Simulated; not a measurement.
# Mg5CdO6: balancing the decomposition

All numbers below come from DFT PBE, scalar-relativistic, plane waves, PAW. Settings: cutoff 420 eV, Γ-centred meshes spaced at most about 0.3 Å⁻¹, and about 0.25 Å⁻¹ or finer for metals (2π included), Gaussian smearing. No spin polarisation.

The zero of energy is the elements' standard structures at the same level (O₂ as a molecule); no fitted shifts are applied.

Temperature and zero-point effects are left out.

A trial structure of Mg5CdO6 (reached from: Mg and Cd ordered on rock salt sites; relaxed: space group P4/mmm (No. 123), a = 3.097 Å, c = 13.121 Å) has a formation energy of -2.339 eV/atom. At its composition the lowest mixture among the elements and 14 reference phases computed alike (others may be missing) consists of these:

```json
{"phase": "CdO (Fm-3m)", "source": "textbook type", "ΔE_f (eV/atom)": "-1.010"}
{"phase": "MgO (Fm-3m)", "source": "Materials Project", "ΔE_f (eV/atom)": "-2.685"}
```

Q: Write the balanced decomposition and find its energy per atom, per formula unit and per mole of formula units.

A: Balancing Mg, Cd and O gives Mg5CdO6 → CdO + 5 MgO. The left side holds 12 atoms, and the products take 2/12 (CdO) and 10/12 (MgO) of them. The mixture therefore lies at 2/12 × (-1.010) + 10/12 × (-2.685) = -2.406 eV/atom. The reaction energy is -2.406 − (-2.339) = -0.067 eV/atom. Times 12 atoms that is -0.804 eV per Mg5CdO6, and times 96.485 it is -78 kJ per mole of Mg5CdO6. Decomposition is downhill, so the trial structure is unstable against this mixture.
